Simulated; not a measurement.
Method: DFT PBE, scalar-relativistic, plane waves, PAW. Several structures of LaP5 from a search were relaxed, and the powder pattern of one of them was computed from 10° to 70° in 2θ (λ = 1.5406 Å).

Cu Kα1 powder pattern (kinematic, no thermal factors).
| 2θ (°) | relative intensity |
| --- | --- |
| 17.80 | 46 |
| 18.03 | 28 |
| 25.15 | 37 |
| 28.13 | 50 |
| 30.96 | 4 |
| 31.36 | 37 |
| 33.62 | 19 |
| 36.06 | 60 |
| 36.20 | 100 |
| 36.53 | 10 |
| 40.30 | 78 |
| 46.73 | 10 |
| 47.95 | 22 |
| 48.15 | 12 |
| 48.36 | 6 |
| 48.62 | 19 |
| 48.90 | 3 |
| 51.54 | 7 |
| 51.63 | 4 |
| 52.37 | 3 |
| 56.08 | 13 |
| 56.78 | 17 |
| 58.17 | 2 |
| 58.42 | 12 |
| 61.43 | 24 |
| 61.74 | 4 |
| 62.09 | 26 |
| 63.91 | 9 |
| 64.52 | 4 |
| 65.45 | 1 |
| 66.39 | 8 |
| 67.60 | 4 |
| 68.13 | 6 |
| 68.73 | 2 |

**Question.** Which structure gives it?
A.

```cif
data_structure
_symmetry_space_group_name_H-M 'Immm'
_symmetry_Int_Tables_number 71
_cell_length_a 3.7918
_cell_length_b 5.7725
_cell_length_c 9.8311
_cell_angle_alpha 90.000
_cell_angle_beta 90.000
_cell_angle_gamma 90.000
_cell_volume 215.18
loop_
_atom_site_label
_atom_site_type_symbol
_atom_site_symmetry_multiplicity
_atom_site_Wyckoff_symbol
_atom_site_fract_x
_atom_site_fract_y
_atom_site_fract_z
_atom_site_occupancy
La1 La 2 a 0.00000 0.00000 0.00000 1
P1 P 8 l 0.50000 0.69606 0.82521 1
P2 P 2 d 0.00000 0.50000 0.00000 1
```

B.

```cif
data_structure
_symmetry_space_group_name_H-M 'F-43m'
_symmetry_Int_Tables_number 216
_cell_length_a 10.6288
_cell_length_b 10.6288
_cell_length_c 10.6288
_cell_angle_alpha 90.000
_cell_angle_beta 90.000
_cell_angle_gamma 90.000
_cell_volume 1200.74
loop_
_atom_site_label
_atom_site_type_symbol
_atom_site_symmetry_multiplicity
_atom_site_Wyckoff_symbol
_atom_site_fract_x
_atom_site_fract_y
_atom_site_fract_z
_atom_site_occupancy
La1 La 4 b 0.50000 0.00000 0.00000 1
La2 La 4 d 0.25000 0.25000 0.75000 1
P1 P 24 g 0.48026 0.25000 0.25000 1
P2 P 16 e 0.37458 0.37458 0.12542 1
```

C.

```cif
data_structure
_symmetry_space_group_name_H-M 'Cm'
_symmetry_Int_Tables_number 8
_cell_length_a 11.2459
_cell_length_b 3.4467
_cell_length_c 6.7544
_cell_angle_alpha 90.000
_cell_angle_beta 119.785
_cell_angle_gamma 90.000
_cell_volume 227.22
loop_
_atom_site_label
_atom_site_type_symbol
_atom_site_symmetry_multiplicity
_atom_site_Wyckoff_symbol
_atom_site_fract_x
_atom_site_fract_y
_atom_site_fract_z
_atom_site_occupancy
La1 La 2 a 0.15070 0.50000 0.73072 1
P1 P 2 a 0.00638 0.00000 0.94639 1
P2 P 2 a 0.86745 0.50000 0.67530 1
P3 P 2 a 0.88701 0.00000 0.42407 1
P4 P 2 a 0.06505 0.50000 0.21905 1
P5 P 2 a 0.85675 0.50000 0.17115 1
```

**Answer.** A. Its strongest line, at 2θ = 36.20°, has d = λ/(2 sin θ) = 2.479 Å and is the (1 0 3) reflection of the conventional Immm cell with a = 3.792 Å, b = 5.772 Å, c = 9.831 Å. The others have their strongest lines at 27.8° (F-43m); 37.7° (Cm). In energy it lies 13 meV/atom above the lowest of those shown.

These are computed cells and needn't be stable.

Run times: 3 of the runs behind this (PBE cell relaxation; inputs of 6 to 12 atoms) took 5.5 to 16 min of wall time each, on one thread of Intel Xeon at 2.5 GHz (Skylake/Cascade Lake). Launch command: `dft run input.yaml --threads 1 --pin off --max-ram 2560MiB --backend cpu --events-out ev --progress --plain --runs-dir out`. The hosts were shared, so the times are rough. The program was a development build.
